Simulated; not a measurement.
## SnSe: one input, then a changed one

The structure comes from a relaxation in the same program, started in the zincblende type. Whether it is a known phase or the ground state wasn't checked. The listed cell was then made from it by scaling, straining or moving an atom.

First run: DFT, PBE, all-electron PAW with datasets made for the crystal, scalar-relativistic.

Command: `dft run input.yaml --threads 1 --pin off --max-ram 2048MiB --backend cpu --events-out ev --progress --plain --runs-dir out` The run took 18 s on 1 thread of Intel(R) Xeon(R) Platinum 8259CL CPU @ 2.50GHz (Skylake/Cascade Lake), with other jobs on the host, peak memory 0.6 GiB.

```yaml
crystal:
  lattice:
    - [0.0, 3.4553904362, 3.4553904362]
    - [3.4553904362, 0.0, 3.4553904362]
    - [3.4553904362, 3.4553904362, 0.0]
  atoms:
    - { symbol: Sn, position: [0.0, 0.0, 0.0] }
    - { symbol: Se, position: [0.25, 0.25, 0.25] }
kpoints:
  mp_grid: { grid: [12, 12, 12] }
scf:
  occupations: { method: fermi_dirac, width: 0.05 }
hamiltonian:
  xc: pbe
  pseudopotentials: { kind: all_electron, datasets: crystal }
output:
  forces: true
  stress: true
  eigenvalues: true
  efg: { contact_densities: true }
```

Result: converged; pressure -1.59 GPa; gap on the k mesh 0.23 eV; 8 SCF iterations.

No spin–orbit coupling, which matters for the heavy atoms here.

The input is then changed:

```diff
@@ -10,5 +10,5 @@
   mp_grid: { grid: [12, 12, 12] }
 scf:
-  occupations: { method: fermi_dirac, width: 0.05 }
+  occupations: { method: fermi_dirac, width: 0.3 }
 hamiltonian:
   xc: pbe
```

Task: What does the second run give?

Result: It converged; energy at zero smearing +15.1 meV/atom from the first run; pressure -1.83 GPa; gap on the k mesh 0.26 eV; 8 SCF iterations.

The results part of its log:

```
SCF 1 converged in 8 iterations: F = -234215.551872 eV  dr2 = 1.59e-8
  Residual-converged pass: ⟨swp⟩=3.4  Hψ=2639  notcnv=0  max |occ|·‖R‖ = 5.2e-6 eV (tolerance 5.3e-6 eV)  dr2=1.57e-8  dr2_onsite=5.25e-8  max |Δocc| = 2.0e-7
  greatest PAW one-centre occupation: 0.990 electrons in one spin orbital (limit 2), on the Sn atom at site 0 (counted from 0), in its partial waves of l = 2
SCF converged after 8 iterations
Free energy (F): -234215.551872 eV
Harris-Foulkes:  -234215.551872 eV  (|F-HF|=2.68e-8)
Internal energy: -234215.353281 eV  (E = F + TS)
E sigma→0 (E₀):  -234215.452577 eV
Entropy (-TS):   -0.198592 eV (-99.296 meV/atom)
Past the cutoff: the bands carry plane waves up to 1.75 times it, of which those up to 1.5 times it add -0.000261 eV an atom, each by itself; the spheres take 0.000430 eV an atom off the energy for waves past 1.75 times it
By the cutoff:   a pressure is off by up to 0.006 GPa (1.2 times the spheres' own share and the shells' term, over an atom's volume, and 0.004 GPa: a bound that held against runs at twice the plane waves)
Past the cutoffs: a stress includes 0.0010 GPa for waves and charges beyond them, in addition to the slope of what the spheres take
In the spheres:  the bands' charges fall short by 7.0e-7 e at most (sound up to 1e-3)
Fermi energy:    5.911761 eV
--- Per-component energies (eV) ---
  The terms above E_closure are by the made datasets' own strengths, without shells solved beside the bands.
--- Forces (eV/Å), atoms counted from 1 ---
  atom   1  Sn    -0.00000000     0.00000000    -0.00000000
  atom   2  Se     0.00000000    -0.00000000     0.00000000
  max |Σ_I F_I| component: 1.67e-16 eV/Å
--- Stress (GPa, compression-positive) ---
       -1.829847       0.000000      -0.000000
       -0.000000      -1.829847       0.000000
       -0.000000       0.000000      -1.829847
  P = ⅓ Tr σ = -1.8298 GPa (-18.298 kbar)
--- PAW observables at the nuclei: V_zz in 10²¹ V/m², potentials from the cell's mean, atoms counted from 1 ---
  atom   1  Sn V_zz =    -0.000000   η = 0.0000   by run symmetry: forbidden
            electrostatic potential = -8166.191603 V   contact ρ = 1236400.921661 e/Å³
  atom   2  Se V_zz =    +0.000000   η = 0.0000   by run symmetry: forbidden
            electrostatic potential = -4706.605238 V   contact ρ = 262963.702438 e/Å³
--- Band table (eV; the first three rows and the last of 72) ---
  k-point 0: bands = ["-15.9953", "-15.9953", "-15.9953", "-15.9884", "-15.9884", "-7.1418", "0.2855", "3.6640", "3.6640", "3.6640", "7.2707", "7.2707", "7.2707", "10.5071"]
  k-point 1: bands = ["-15.9955", "-15.9952", "-15.9952", "-15.9884", "-15.9884", "-7.1199", "0.1650", "3.6265", "3.6265", "3.7155", "7.2507", "7.3372", "7.3372", "10.7688"]
  k-point 2: bands = ["-15.9959", "-15.9948", "-15.9948", "-15.9883", "-15.9883", "-7.0584", "-0.1384", "3.5302", "3.5302", "3.7996", "7.3121", "7.5058", "7.5058", "11.3716"]
  k-point 71: bands = ["-15.9989", "-15.9930", "-15.9911", "-15.9888", "-15.9876", "-6.6438", "-1.3986", "2.3365", "2.4146", "5.6678", "7.2792", "7.9679", "9.4989", "11.1055"]
```
